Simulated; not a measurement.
Level of theory: DFT PBE, scalar-relativistic, plane waves, PAW. All cells share a 420 eV cutoff and Γ-centred k meshes spaced about 0.3 Å⁻¹ or finer (0.25 for metals, 2π included). No spin polarisation.

All energies are static (0 K, no zero-point motion).

Two relaxed structures of Zn₄SeO₃:

A. Space group P3m1 (No. 156), trigonal, a = 3.443 Å, c = 11.459 Å. Zn on its first site is surrounded by 4 O at 2.02–2.06 Å; around Zn on its second site lie 3 O at 2.06 Å and 1 Se at 2.52 Å; Zn on its third site is surrounded by 4 O at 1.99–2.07 Å; Se has 3 Zn at 2.38 Å and 1 Zn at 2.52 Å; O on its first site has 4 Zn at 2.02–2.06 Å; 3 more sites not described.

B. Space group I-42m (No. 121), tetragonal, a = 4.933 Å, c = 9.552 Å. Around Zn lie 3 O at 2.02–2.05 Å and 1 Se at 2.39 Å; Se has 4 Zn at 2.39 Å; O on a site of symmetry -42m has 4 Zn at 2.02 Å; around O on a site of symmetry -4 lie 4 Zn at 2.05 Å.

Question: Which form is favoured at zero pressure, and by what margin per atom?

Answer: B is lower, by 53 meV/atom. A has space group P3m1 (No. 156), 14.7 Å³/atom and no gap on its mesh; B has Se and O ordered on zinc blende sites, space group I-42m (No. 121), 14.5 Å³/atom and a gap of 0.48 eV. Both come from trial cells of a structure search, whose lowest cell (P6_3mc, 14.6 Å³/atom) lies 14 meV/atom below the lower of the two.

Kohn–Sham gaps at this level usually fall short of measured ones. The zero gap of P3m1 may come from the functional, which often closes small gaps. Trial moments fell under 0.15 μB along the way in P3m1; another start might hold them. With atoms moved at random, B came back. A had no clear such test and can be a saddle point. Some candidate types were left out of the draw beforehand, so a known form may be missing.

Wall-clock times, where recorded: PBE single point (2 runs, 8 atoms), 44 to 49 s each; PBE cell relaxation (3 runs, 8 to 16 atoms), 3.8 to 6.5 min each. They ran on one thread of Intel Xeon at 2.5 GHz (Skylake/Cascade Lake). Launch command: `dft run input.yaml --threads 1 --pin off --max-ram 2560MiB --backend cpu --events-out ev --progress --plain --runs-dir out`. Each time covers all that its run computed. The hosts were shared, and the program was a development build.
